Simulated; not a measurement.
GaSn3Te3N, before and after

The cell of GaSn3Te3N is invented: species swapped into a database cell of Li3CuOF3 (P4/mmm, No. 123), with Te on the Li sites, N on the Cu sites, Ga on the O sites and Sn on the F sites. The dimensions are guesses.

POSCAR.start

```
Ga Sn Te N
1.0
     3.79665    0.00000    0.00000
     0.00000    3.79665    0.00000
     0.00000    0.00000   12.17272
Ga Sn Te N
1 3 3 1
Direct
  0.50000 0.50000 0.00000
  0.00000 0.00000 0.27111
  0.50000 0.50000 0.50000
  0.00000 0.00000 0.72889
  0.50000 0.50000 0.26817
  0.00000 0.00000 0.50000
  0.50000 0.50000 0.73183
  0.00000 0.00000 0.00000
```

Method: DFT PBE, scalar-relativistic, plane waves, PAW. Cutoff 420 eV, Gaussian smearing, Γ-centred meshes. Cell and atoms relax first on a coarse mesh, the cell is then made exact in the group found at 0.06 to 0.08 Å, and last on a converged mesh; the steps can't lower the symmetry of their start. No spin polarisation.

POSCAR.end

```
Ga Sn Te N
1.0
     4.30950    0.00000    0.00000
     0.00000    4.30950    0.00000
     0.00000    0.00000   12.29185
Ga Sn Te N
1 3 3 1
Direct
  0.50000 0.50000 0.00000
  0.00000 0.00000 0.16799
  0.50000 0.50000 0.50000
  0.00000 0.00000 0.83201
  0.50000 0.50000 0.24310
  0.00000 0.00000 0.50000
  0.50000 0.50000 0.75690
  0.00000 0.00000 0.00000
```

The symmetry stays P4/mmm (No. 123). The volume per atom grows by 30.1 %, from 21.9 to 28.5 Å³. The shortest distance goes from 2.68 Å (Ga–N and Sn–Te) to 2.06 Å (Sn–N). The ratio c/a of the conventional cell changes by a factor of 0.89.

```yaml
Volume_per_atom: 28.54 Å³
Density: 5.98 g/cm³
Formation_energy: +0.13 eV/atom
Gap_on_the_8×8×4_mesh_of_the_8-atom_cell: 0 eV (a metal)
```

Formation energies are uncorrected and refer to the elements' standard structures at the same level (N₂ as a molecule). The references include grey tin. The separate elements lie lower, so it is unstable against them.

The last run used Gaussian smearing of 0.10 eV. Spin–orbit coupling, which can matter for Te, is left out. The reference form of Te is held partly by dispersion forces, which this level lacks. Symmetry constrained the relaxation, so the result can be a saddle point.

Cost: 3 of the runs behind this (PBE cell relaxation; inputs of 8 atoms) took 45 s to 4 min of wall time each, on one thread of Intel Xeon Platinum 8175M (Skylake/Cascade Lake). Launch command: `dft run input.yaml --threads 1 --pin off --max-ram 2560MiB --backend cpu --events-out ev --progress --plain --runs-dir out`. The hosts were shared, so the times are rough. The program was a development build.
